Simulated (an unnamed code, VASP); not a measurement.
# Cross-check of CdAg (CdAg in the L10 ordering) between VASP and the unnamed code, part 2 of 2

One calculation is typed for both programs; each brings its own data sets. How far apart do they land? The cell is generated by rule, not measured, and may not be a known phase. The cell is taken from a series of runs on this material, whose earlier steps may have relaxed, scaled, displaced or heated it; both programs get it as it stands.

VASP 6.6.1 and the unnamed code.

So far: The structure; VASP: relaxation of cell and atoms, PBE, pair 1; the unnamed code: relaxation of cell and atoms, PBE, pair 1; Side by side.

The structure was built from a prototype and need not be the compound's stable phase.

## (5) the unnamed code: relaxation of cell and atoms, PBE, pair 2

Level of this step: the unnamed code beside VASP: Kohn-Sham DFT, plane waves, PBE (unnamed code).

The relaxed volume is the usual yardstick between codes: in a stiff, nearly cubic crystal its relative difference is about their pressure difference at one cell divided by the bulk modulus.

The cell is taken from a series of runs on this material, whose earlier steps may have relaxed, scaled, displaced or heated it; both programs get it as it stands.

input.yaml

```yaml
crystal:
  lattice:
    - [3.01387, 0.0, 0.0]
    - [0.0, 3.01387, 0.0]
    - [0.0, 0.0, 4.2623]
  atoms:
    - { symbol: Ag, position: [0.0, 0.0, 0.0] }
    - { symbol: Cd, position: [0.5, 0.5, 0.5] }
kpoints:
  mp_grid: { grid: [10, 10, 8] }
hamiltonian:
  xc: pbe
scf:
  occupations: { method: gaussian, width: 0.1 }
output:
  forces: true
  stress: true
  eigenvalues: true
relax:
  adjacent_minimum: "off"
  f_tol: 0.005
  max_steps: 80
  cell: { stress_tol: 0.05 }
```

Run with:

```
$ dft run input.yaml --threads 4 --pin off --max-ram 8192MiB --backend cpu --events-out ev --progress --plain --runs-dir out
```

Numbers of over 12 decimals in the logs are rounded to 6 here.

The program printed:

```text
[...]
Crystal: 2 atoms, lattice volume = 38.716 Å³
Basis set: ecut = 420 eV, 727 PW (Γ), exchange–correlation on 48×48×60 points (8 copies of the dense FFT grid, shifted against one another)
Bands: 24, of which v1, the nominal top of the filled ones, is band 20 counted from 1 (19 counted from 0)
Symmetry: 16 space group operations
[...]
k-points: 105 of 800
[...]
k-point 104: bands = [... 16 lower, 11.6078, 12.1266, 18.2955, 19.3909, 19.3909, 19.6998, 19.6998, 20.3221]
--- Relaxed structure (9 steps of the walk, 8 accepted, 1 SCFs on fresh bases) ---
[...]
cell:  # Å, volume = 38.8739 Å³
    - [3.162191, 0, 0.0]
    - [0, 3.162191, 0.0]
    - [0.0, 0.0, 3.887598]
  atoms:
    - { symbol: Ag, position: [0, 0, 0.0] }
    - { symbol: Cd, position: [0.5, 0.5, 0.500000] }
[key lines of the parts left out:]
SCF converged after 5 iterations
Free energy (F): -15845.138516 eV
Fermi energy:    15.844137 eV
P = ⅓ Tr σ = -0.0230 GPa (-0.230 kbar)
```

It took 14 s on 4 threads of Arm Neoverse V1, shared host; peak memory 0.41 GiB.

## (6) VASP: relaxation of cell and atoms, PBE, pair 2

The same cell, functional, mesh and smearing now go to VASP, with its own data sets.

INCAR

```
SYSTEM = CdAg
PREC = Accurate
ENCUT = 500
EDIFF = 1E-07
NELM = 120
ISMEAR = 0
SIGMA = 0.1
LREAL = .FALSE.
ALGO = Normal
GGA = PE
NBANDS = 17
LASPH = .TRUE.
LORBIT = 11
LWAVE = .FALSE.
LCHARG = .FALSE.
ISIF = 3
IBRION = 2
NSW = 80
EDIFFG = -0.005
GGA_COMPAT = .FALSE.
NELMIN = 4
KPAR = 2
```

POSCAR

```
CdAg
1.0
    3.0138700000      0.0000000000      0.0000000000
    0.0000000000      3.0138700000      0.0000000000
    0.0000000000      0.0000000000      4.2623000000
Ag Cd
1 1
Direct
    0.0000000000      0.0000000000      0.0000000000
    0.5000000000      0.5000000000      0.5000000000
```

KPOINTS

```
Automatic mesh
0
Gamma
10 10 8
0 0 0
```

The projector-augmented-wave data sets are Ag and Cd (PBE family, release 64).

Run with:

```
$ mpirun -np 2 vasp_std
```

The program printed:

```text
[... set-up lines as in an earlier step ...]
 entering main loop
       N       E                     dE             d eps       ncg     rms          rms(c)
DAV:   1     0.143760072022E+03    0.14376E+03   -0.11665E+04  3634   0.126E+03
DAV:   2    -0.107944390173E+01   -0.14484E+03   -0.13933E+03  3648   0.312E+02
DAV:   3    -0.385136474233E+01   -0.27719E+01   -0.27652E+01  4251   0.507E+01
DAV:   4    -0.385776236975E+01   -0.63976E-02   -0.63969E-02  4201   0.215E+00
[...]
DAV:  11    -0.356036845444E+01   -0.47860E-05   -0.61558E-06  4101   0.328E-02    0.827E-03
DAV:  12    -0.356036832018E+01    0.13426E-06   -0.49623E-07  3938   0.710E-03    0.939E-04
DAV:  13    -0.356036824208E+01    0.78105E-07   -0.16382E-08  2017   0.131E-03
   1 F= -.35603682E+01 E0= -.35586221E+01  d E =-.356037E+01
[... from here on, the cycles between the ionic steps are left out ...]
   2 F= -.35620274E+01 E0= -.35602077E+01  d E =-.165912E-02
   3 F= -.35620820E+01 E0= -.35602239E+01  d E =-.171375E-02
   4 F= -.35632526E+01 E0= -.35611648E+01  d E =-.117065E-02
  11 F= -.35779377E+01 E0= -.35763777E+01  d E =-.133615E-02
  12 F= -.35772058E+01 E0= -.35757329E+01  d E =-.604251E-03
  13 F= -.35780041E+01 E0= -.35764635E+01  d E =-.140251E-02
  14 F= -.35786323E+01 E0= -.35770902E+01  d E =-.628276E-03
  15 F= -.35803440E+01 E0= -.35787973E+01  d E =-.233997E-02
  16 F= -.35830024E+01 E0= -.35814474E+01  d E =-.499830E-02
  17 F= -.35853715E+01 E0= -.35838047E+01  d E =-.736746E-02
  18 F= -.35854010E+01 E0= -.35838331E+01  d E =-.739694E-02
  19 F= -.35853979E+01 E0= -.35838297E+01  d E =-.739380E-02
  20 F= -.35853995E+01 E0= -.35838313E+01  d E =-.164834E-05
  21 F= -.35854027E+01 E0= -.35838345E+01  d E =-.478487E-05
[...]
reached required accuracy - stopping structural energy minimisation
```

Hardware: 2 MPI ranks of Intel Xeon 6975P-C (Granite Rapids), shared host.

From OUTCAR (step 6):

```text
  Total       -0.0036595     -0.0036595      0.0073385      0.0000000      0.0000000      0.0000000
  in kB       -0.1503737     -0.1503737      0.3015546      0.0000000      0.0000000      0.0000000
  external PRESSURE =       0.0002691 kB  Pullay stress =       0.0000000 kB

 POSITION                                       TOTAL-FORCE (eV/Angst)
 -----------------------------------------------------------------------------------
      0.00000      3.16438      0.00000         0.000000     -0.000000      0.000000
      1.58219      1.58219      1.94692        -0.000000      0.000000      0.000000
 -----------------------------------------------------------------------------------
    total drift:                                0.000000      0.000000     -0.000000

  FREE ENERGIE OF THE ION-ELECTRON SYSTEM (eV)
  ---------------------------------------------------
  free  energy   TOTEN  =        -3.5854026516 eV

  energy  without entropy=       -3.5822662576  energy(sigma->0) =       -3.58383445

[... 2 parts as in an earlier step ...]

[... 2 further parts left out ...]
[key lines of the parts left out:]
E-fermi :   5.3811
```

## (7) Differences

What differs besides the data sets and the points named for the pairs above, as far as they apply: the data sets hold 39 valence electrons in the unnamed code (on its default PAW (the set named soft_2) files) and 23 in VASP. Total energies have different zeros and are not compared.

Compared:

| quantity | unnamed code | VASP | difference |
| --- | --- | --- | --- |
| volume (Å³) | 38.87 | 38.99 | -0.30 % |
| edge a after relaxation, in the typed setting (Å) | 3.162 | 3.164 | -0.07 % |
| edge c after relaxation, in the typed setting (Å) | 3.888 | 3.894 | -0.16 % |

## (8) What came out

| Quantity | Value |
| --- | --- |
| difference in volume (relaxation of cell and atoms, PBE, pair 1) | -0.41 % |
| difference in volume (relaxation of cell and atoms, PBE, pair 2) | -0.30 % |

In words: The difference in volume is -0.41 % (relaxation of cell and atoms, PBE, pair 1), within the 1.2 % picked in this series as the mark of a large difference, as far as the stopping tolerances let one tell. The data sets hold unlike numbers of valence electrons (39 in the unnamed code and 23 in VASP), so part of the differences may come from the potentials. How closely two codes agree says nothing of how well the functional describes the real material.

[Lines on the potential files, build, host, timing and source positions are cut from VASP's logs without a mark.]

[Logs are printed without paths, hosts, clocks, repeated set-up lines and the standing remarks that a program may print on its own settings, such as how far it seeks lower states.]

[Hosts, paths, dates, database ids (printed as entryN), source tags and the programs' standing remarks are cut or masked in the printed files.]

[VASP runs that did not converge can be left out without a line of their own.]
